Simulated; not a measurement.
# The valence band of AlN as photoemission sees it, part 2 of 4

What would valence photoemission of AlN look like, and what sets its shape?

DFT, PBE, plane-wave PAW, default files, scalar-relativistic (the session's first sound run).

So far. Step 2 (Self-consistent run, DOS and bands): At this lattice the functional leaves a pressure of 3.7 GPa, which widens the bands against the functional's own equilibrium.

The database entry behind the starting cell differs from later determinations by our own check (inner coordinate u about 0.002 short), so it need not match the best structure at ambient conditions.

## (3) With PBEsol

This step: DFT, PBEsol, plane-wave PAW, default files, scalar-relativistic.

The run is repeated with PBEsol on the same cell, to see how much the levels hang on the functional.

input.yaml reads:

```yaml
crystal:
  lattice:
    - [3.113, 0.0, 0.0]
    - [-1.5565, 2.695937082, 0.0]
    - [0.0, 0.0, 4.981]
  atoms:
    - { symbol: Al, position: [0.6666666667, 0.3333333333, 0.5] }
    - { symbol: Al, position: [0.3333333333, 0.6666666667, 0.0] }
    - { symbol: "N", position: [0.6666666667, 0.3333333333, 0.88] }
    - { symbol: "N", position: [0.3333333333, 0.6666666667, 0.38] }
kpoints:
  mp_grid: { grid: [12, 12, 6] }
  band_path:
    path:
      - [[0.0, 0.0, 0.0], [0.5, 0.0, 0.0], [0.333333, 0.333333, 0.0], [0.0, 0.0, 0.0], [0.0, 0.0, 0.5], [0.5, 0.0, 0.5], [0.333333, 0.333333, 0.5], [0.0, 0.0, 0.5]]
      - [[0.5, 0.0, 0.5], [0.5, 0.0, 0.0]]
      - [[0.333333, 0.333333, 0.5], [0.333333, 0.333333, 0.0]]
    npoints: 10
scf:
  occupations: { method: fermi_dirac, width: 0.02 }
  n_extra_bands: 12
hamiltonian:
  xc: pbesol
  pseudopotentials: { kind: paw }
output:
  forces: true
  stress: true
  dos:
    projected: true
    de: 0.05
    e_range: [-36, 12]
    nscf_kmesh: { grid: [18, 18, 10] }
  fatbands: true
```

The run is started by

```bash
$ dft run input.yaml --threads 2 --pin off --max-ram 4096MiB --backend cpu --events-out ev --progress --plain --runs-dir out
```

Numbers of over 12 decimals in the logs are rounded to 6 here.

Log:

```text
[...]
Crystal: 4 atoms, lattice volume = 41.803 Å³
Basis set: ecut = 420 eV, 809 PW (Γ), exchange–correlation on 48×48×72 points (8 copies of the dense FFT grid, shifted against one another)
Bands: 20, of which v1, the nominal top of the filled ones, is band 8 counted from 1 (7 counted from 0)
Symmetry: 12 space group operations
[...]
k-points: 76 of 864 (time reversal used)
[...]
SCF iter   1: F=—  HF=-1811.929278 eV  |F-HF|=—  |Δ(HF+E_count)|=         —  Δρ=1.04e-2  dr2=4.83e-2  ethr=1.77e-3  ⟨swp⟩=5.9  Hψ=8254  notcnv=0  defer=12
[...]
SCF iter   6: F=-1811.915272 eV  HF=-1811.915272 eV  |F-HF|=7.16e-11  |Δ(HF+E_count)|=   1.26e-9  Δρ=6.48e-7  dr2=1.17e-10  ethr=9.74e-12  ⟨swp⟩=5.3  Hψ=6717  notcnv=0
SCF 1 converged in 6 iterations: F = -1811.915272 eV  dr2 = 1.17e-10
[...]
NSCF: frozen V_eff on 93 k-points
[...]
SCF converged after 6 iterations
Free energy (F): -1811.915272 eV
[...]
Internal energy: -1811.915272 eV  (E = F + TS)
E sigma→0 (E₀):  -1811.915272 eV
Fermi energy:    9.093403 eV
[...]
--- Forces (eV/Å), atoms counted from 1 ---
  atom   1  Al     0.00000000     0.00000000    -0.13038115
  atom   2  Al     0.00000000    -0.00000000    -0.13038115
  atom   3  N     -0.00000000    -0.00000000     0.13036937
  atom   4  N     -0.00000000     0.00000000     0.13036937
  max |Σ_I F_I| component: 2.36e-5 eV/Å
--- Stress (GPa, compression-positive) ---
       -0.242180      -0.000000      -0.000000
        0.000000      -0.242180       0.000000
       -0.000000       0.000000       1.223437
  P = ⅓ Tr σ = 0.2464 GPa (2.464 kbar)
--- Band table (eV; the first three rows and the last of 76) ---
  k-point 0: bands = [... 4 lower, 6.1856, 6.8407, 6.8407, 7.0206, 11.1532, 13.5910, 17.5229, 18.0748, ... 8 higher]
  k-point 1: bands = [... 4 lower, 6.2274, 6.4141, 6.7942, 6.7942, 11.6477, 13.6580, 17.3502, 18.0420, ... 8 higher]
  k-point 2: bands = [... 4 lower, 6.3422, 6.3422, 6.6694, 6.6694, 12.5967, 13.7191, 17.0775, 18.0828, ... 8 higher]
  k-point 75: bands = [... 4 lower, 3.1435, 3.1435, 6.2361, 6.2361, 14.3246, 14.3246, 14.7751, 14.7751, ... 8 higher]
```

Wall time 8.7 s (2 threads of Arm Neoverse V2, shared host); peak memory 0.35 GiB.

This step gave:

| Quantity | Value |
| --- | --- |
| free energy | -1811.9153 eV |
| Fermi energy | 9.093 eV |
| pressure | 0.2464 GPa |
| gap on the k-mesh | 4.133 eV |
| share of occupied states in no projected shell | 0.0073 of the occupied states in the window |
| gap on the path | 4.133 eV |
| least direct gap on the path | 4.133 eV |

Electronic bands along the path, in eV, zero at the valence-band maximum; v1 is the highest filled band, c1 the lowest empty one:

```csv
point,v4,v3,v2,v1,c1,c2
Γ,-0.83,-0.18,-0.18,0.00,4.13,6.57
halfway,-2.45,-1.55,-0.44,-0.38,6.12,7.50
M,-3.36,-2.08,-1.79,-0.66,5.69,5.70
halfway,-3.10,-3.00,-1.88,-1.51,5.38,7.03
K,-3.78,-2.44,-2.40,-2.40,4.91,8.25
halfway,-3.38,-1.68,-0.87,-0.59,6.76,7.34
Γ,-0.83,-0.18,-0.18,0.00,4.13,6.57
halfway,-0.74,-0.74,-0.28,-0.28,5.09,6.69
A,-0.52,-0.52,-0.52,-0.52,6.38,6.38
halfway,-1.60,-1.60,-1.02,-1.02,6.43,6.43
L,-1.45,-1.45,-1.36,-1.36,5.20,5.20
halfway,-2.75,-2.75,-0.92,-0.92,6.06,6.06
H,-3.88,-3.88,-0.78,-0.78,7.30,7.30
halfway,-1.82,-1.82,-1.21,-1.21,6.62,6.62
A,-0.52,-0.52,-0.52,-0.52,6.38,6.38
jump to L,-1.45,-1.45,-1.36,-1.36,5.20,5.20
halfway,-2.58,-1.90,-1.20,-0.91,4.96,5.79
M,-3.36,-2.08,-1.79,-0.66,5.69,5.70
jump to H,-3.88,-3.88,-0.78,-0.78,7.30,7.30
halfway,-4.45,-2.95,-1.48,-1.48,5.76,8.10
K,-3.78,-2.44,-2.40,-2.40,4.91,8.25
```

Of the projections kept (Al s, Al p, N s, N p, not projected), the largest for each band there; the rest of the weight can lie on other orbitals:

```csv
point,v4,v3,v2,v1,c1,c2
Γ,N p 0.90,N p 0.97,N p 0.97,N p 0.97,N s 0.49,Al s 0.37
M,N p 0.73,N p 0.78,N p 0.75,N p 0.92,Al p 0.56,Al p 0.48
K,N p 0.68,N p 0.83,N p 0.76,N p 0.76,Al p 0.64,Al p 0.48
Γ,N p 0.90,N p 0.97,N p 0.97,N p 0.97,N s 0.49,Al s 0.37
A,N p 0.94,N p 0.94,N p 0.94,N p 0.94,N s 0.35,N s 0.35
L,N p 0.83,N p 0.83,N p 0.86,N p 0.86,Al p 0.60,Al p 0.60
```

The electronic bands as a text plot (rows in eV):

```
    8.0 |   +       ++++  ++                                 ++++
    7.4 | ++       +    ++  +                  +
    6.8 |+   +    +      +   +++++++++        + ++++++++     +
    6.2 |    +++        + +       +   ++     +          +     +
    5.6 |   +   +++    +   +     +      ++ ++            ++++  +
    5.0 | ++       ++++     +   +         +              ++     +
    4.4 |+                   +++
    3.8 |
    3.2 |
    2.6 |
    2.0 |
    1.4 |
    0.8 |
    0.2 |**                 ***
   -0.4 |********         ***********                 ***   *
   -1.0 |*** **  **     ** ******   ****   ************  *** **
   -1.6 | **** *****   ** * *         ******       ***   * **  *
   -2.2 |  ** **** ***** * *     *          *             ***   *
   -2.8 |   **    *** * * *       *               *       **   **
   -3.4 |     * ****  **           ***       **  *   ****   ***
   -3.9 |    * ***********        *   *        **  **       **  *
   -4.5 |    **        ***       *     *                   * ****
   -5.1 |   *  ** *****   *             **   ******      **
   -5.7 |***     *         ******         ***            ****
         Γ      M    K        Γ   A       L    H       A|L M|H  K
```

The DOS has structure finer than the step of the table below, so its rows give means over 2 eV, whole bins alone (the curve runs from -16.6 to 14.0 eV). Peaks (eV: height): total -12.5: 4.11, -0.9: 4.98, 11.7: 4.03, 12.3: 5.15; N 2p -4.9: 2.07, -0.9: 4.41, 12.3: 0.758; Al 3p 6.0: 1.14, 9.7: 1.06, 11.7: 1.32, 12.3: 1.80; N 2s -12.5: 2.97, 6.0: 0.405; Al 3s -4.9: 0.467, 9.7: 0.631, 11.7: 1.27, 12.3: 1.22.

The DOS by E, zero at the valence-band maximum; means over each step; values in states/eV/cell:

```csv
E (eV),total,N 2p,Al 3p,N 2s,Al 3s
-14,0.969,0.00988,0.277,0.539,0.140
-12,1.02,0.00366,0.266,0.713,0.0377
-10,0,0,0,0,0
-8,0,0,0,0,0
-6,0.566,0.351,0.110,0.0132,0.0894
-4,1.71,1.14,0.278,0.0871,0.201
-2,2.52,2.03,0.348,0.0349,0.0835
0,1.20,1.09,0.0826,0.00284,0.00682
2,0,0,0,0,0
4,0.0265,0.00190,0.00777,0.00902,0.00599
6,1.55,0.205,0.796,0.251,0.0861
8,1.19,0.188,0.480,0.127,0.183
10,1.60,0.234,0.604,0.0520,0.335
12,2.72,0.346,0.966,0.0424,0.672
```

This run's widths, added to any smearing of the DOS itself: Gaussian 0.6 eV, Lorentzian 0.1 eV plus 0.08 an eV of depth. The intensity by binding energy, zero at the valence-band maximum; values in % of the maximum within 13 eV:

```csv
binding energy (eV),150 eV,400 eV,1486.7 eV,9251.7 eV
-1,1.89,1.36,0.783,0.656
0,17.7,10.4,3.79,1.66
1,99.9,59.8,22.3,10.4
2,65.2,42.8,20.6,15.2
3,44.1,32.6,20.2,19.5
4,40.2,33.4,25.0,27.5
5,46.2,38.6,30.0,35.6
6,10.8,9.26,7.37,8.71
7,3.06,3.11,2.67,2.89
8,2.37,2.82,2.61,2.70
9,2.75,3.65,3.53,3.59
10,4.28,6.06,5.98,6.02
11,9.44,13.8,13.7,13.7
12,35.7,52.7,52.4,51.8
13,65.9,97.6,97.8,98.3
14,34.8,51.9,53.0,55.3
15,14.0,21.0,21.8,23.5
16,5.16,7.67,7.90,8.39
```

Maxima picked by a test of local sharpness, so broad peaks and shoulders can be missing; peaks within 0.45 eV of a curve's cut are left out. Valence peaks, by row:

```csv
photon energy (eV),binding energy (eV),height (% of the maximum within 13 eV),main shell,its share (%)
150,12.82,67.57,N 2s,91.44
150,4.771,48.71,N 2p,73.21
150,0.9713,100,N 2p,94.22
400,12.82,100,N 2s,91.95
400,4.771,40.83,N 2p,47.95
400,1.021,59.91,N 2p,86.02
1487,12.82,100,N 2s,91.84
1487,4.771,31.68,Al 3s,48.84
1487,1.171,22.77,N 2p,62.03
9252,12.87,100,N 2s,89.13
9252,4.821,37.16,Al 3s,74.23
```

Spectra as before, but with a recipe of its own (widths, and in some runs the light), which changes peak heights and what is resolved: Gaussian 0.6 eV, Lorentzian 0.1 eV plus 0.08 times the binding energy, unpolarised light, analyser at 54.7°, Fermi edge at 300 K; some photon energies differ too.

The two runs compared:

```csv
quantity,this run,base run,difference
gap on the path (eV),4.1326,4.2128,-0.0802
least direct gap on the path (eV),4.1326,4.2128,-0.0802
gap on the k-mesh (eV),4.1326,4.2128,-0.0801
```

One result that differs is the gap on the path, 4.13 eV against 4.21 eV.

At this level the gap is 4.13 eV on the path.

## (4) A hybrid functional

This step: DFT, HSE06, plane-wave PAW, default files, scalar-relativistic.

Exact exchange corrects much of the semilocal gap error, at a far higher cost.

input.yaml, the sections that differ from step 3:

```yaml
kpoints:
  mp_grid: { grid: [6, 6, 4] }
hamiltonian:
  xc: hse06
  pseudopotentials: { kind: paw }
output:
  forces: true
  dos:
    projected: true
    de: 0.05
    e_range: [-36, 12]
    method: { smearing: { sigma: 0.15, scheme: gaussian } }
# crystal, scf: as in step 3
```

Log:

```text
[...]
Crystal: 4 atoms, lattice volume = 41.803 Å³
Basis set: ecut = 420 eV, 809 PW (Γ), exchange–correlation on 48×48×72 points (8 copies of the dense FFT grid, shifted against one another)
Bands: 20, of which v1, the nominal top of the filled ones, is band 8 counted from 1 (7 counted from 0)
Symmetry: 12 space group operations
[...]
k-points: 21 of 144 (time reversal used)
[...]
SCF iter   1: F=—  HF=-1848.486071 eV  |F-HF|=—  |Δ(HF+E_count)|=         —  Δρ=7.79e-4  dr2=9.82e-5  ethr=1.77e-3  ⟨swp⟩=2.0  Hψ=2985  notcnv=0
[...]
SCF iter   2: F=-1848.486334 eV  HF=-1848.486265 eV  |F-HF|=6.95e-5  |Δ(HF+E_count)|=   1.94e-4  Δρ=3.95e-4  dr2=2.36e-5  ethr=6.14e-7  ⟨swp⟩=3.9  Hψ=795  notcnv=0  defer=28
SCF 1 stopped early in 2 iterations: F = -1848.486334 eV  dr2 = 2.36e-5
[...]
Exchange kernel: α = 0.2500, screened, ω = 0.2079 Å⁻¹, Wigner–Seitz truncation, v(0) = 1043.3538 eV·Å³, q-mesh 6×6×4, nearest image of the exchange supercell L = 18.68 Å, pair-density grid 15×15×24, without the augmentation charges, whose exchange is taken in its separable form by FFT convolution over the k-point mesh (sized by the pseudopotential files, 20×20×36 at the most), smooth part of the exact exchange by density-matrix convolution
Frozen-core exchange: fock
SCF iter   1: F=—  HF=-1849.419695 eV  |F-HF|=—  |Δ(HF+E_count)|=         —  Δρ=6.24e-3  dr2=7.71e-3  ethr=1.48e-6  ⟨swp⟩=7.4  Hψ=2140  notcnv=0
[...]
SCF iter   7: F=-1849.421062 eV  HF=-1849.421061 eV  |F-HF|=6.44e-7  |Δ(HF+E_count)|=   4.67e-5  Δρ=5.37e-5  dr2=1.25e-6  ethr=7.99e-10  ⟨swp⟩=5.0  Hψ=1236  notcnv=0  defer=3
SCF 2 stopped early in 7 iterations: F = -1849.421062 eV  dr2 = 1.25e-6
  Residual-converged pass: ⟨swp⟩=2.2  Hψ=595  notcnv=0  max |occ|·‖R‖ = 6.6e-6 eV (tolerance 6.7e-6 eV)  dr2=1.25e-6  dr2_onsite=3.39e-8  max |Δocc| = 0.0e0
hybrid outer 1: dexx = +5.383e-3 eV, tail = 8.68e-6 eV
[...]
Frozen-core exchange: fock
SCF iter   1: F=—  HF=-1849.421058 eV  |F-HF|=—  |Δ(HF+E_count)|=         —  Δρ=2.14e-5  dr2=5.81e-8  ethr=2.71e-7  ⟨swp⟩=3.1  Hψ=879  notcnv=0
[...]
SCF iter   3: F=-1849.421058 eV  HF=-1849.421058 eV  |F-HF|=2.04e-9  |Δ(HF+E_count)|=   5.78e-9  Δρ=3.01e-6  dr2=1.06e-9  ethr=4.46e-11  ⟨swp⟩=2.5  Hψ=686  notcnv=0  defer=8
SCF 3 converged in 3 iterations: F = -1849.421058 eV  dr2 = 1.06e-9
[...]
hybrid outer 2: dexx = +9.044e-8 eV, tail = 4.67e-9 eV, Δε = 1.61e-3 eV (about 4.47e-5 eV left of the loop's levels), ΔF = 3.11e-4 eV/Å (tail 1.33e-4)
hybrid SCF converged: 2 outer / 10 inner (+2 warm-up), last move |dexx| = 9.04e-8 eV, tail = 4.67e-9 eV
Stability not checked: this state was not tested for a lower state beside it, because the functional holds exact exchange (a hybrid, or Hartree-Fock), whose exchange loop this test does not read (fock_operator; see scf.lower_state_search)
Free energy (F): -1849.421058 eV
Frozen-core exchange: fock
[...]
Internal energy: -1849.421058 eV  (E = F + TS)
E sigma→0 (E₀):  -1849.421058 eV
Fermi energy:    8.990600 eV
[...]
--- Forces (eV/Å), atoms counted from 1 ---
  atom   1  Al    -0.00000000     0.00000000    -0.13080221
  atom   2  Al     0.00000000    -0.00000000    -0.13080221
  atom   3  N     -0.00000000    -0.00000000     0.13076864
  atom   4  N     -0.00000000     0.00000000     0.13076864
  max |Σ_I F_I| component: 6.71e-5 eV/Å
--- Band table (eV; the first three rows and the last of 21) ---
  k-point 0: bands = [... 4 lower, 5.2902, 6.0061, 6.0061, 6.2008, 11.7804, 14.3526, 18.6565, 18.9925, ... 8 higher]
  k-point 1: bands = [... 4 lower, 5.3895, 5.3895, 5.8955, 5.8955, 12.7671, 14.4817, 18.2645, 18.9507, ... 8 higher]
  k-point 2: bands = [... 4 lower, 5.6368, 5.6368, 5.6368, 5.6368, 14.1570, 14.1570, 18.2380, 18.2380, ... 8 higher]
  k-point 20: bands = [... 4 lower, 2.0875, 2.0875, 5.3492, 5.3492, 15.1066, 15.1066, 15.5637, 15.5637, ... 8 higher]
```

Wall time 7.5 s (2 threads); peak memory 0.88 GiB.

A gap read on the k-mesh alone can miss the band edges.

Numbers from this step:

```
free energy                                    : -1849.4211 eV
Fermi energy                                   : 8.991 eV
gap on the k-mesh                              : 5.580 eV
share of occupied states in no projected shell : 0.0079 of the occupied states in the window
```

Side by side:

```csv
quantity,this run,base run,difference
gap on the k-mesh (eV),5.5796,4.2128,1.37
```

The two runs differ clearly in the gap on the k-mesh: 5.58 eV against 4.21 eV.

(Part 2 of 4 ends here.)

[Logs are printed without paths, hosts, clocks, repeated set-up lines and the standing remarks that a program may print on its own settings, such as how far it seeks lower states.]

[Hosts, paths, dates, database ids (printed as entryN), source tags and the programs' standing remarks are cut or masked in the printed files.]

[Maps of the electrostatic potential energy from the program leave out the sawtooth potential of an applied field or a dipole correction, so their vacuum need not be flat; work functions include it.]

[Peak lists hold at most the 14 tallest peaks of each spectrum; further lines can be left out.]
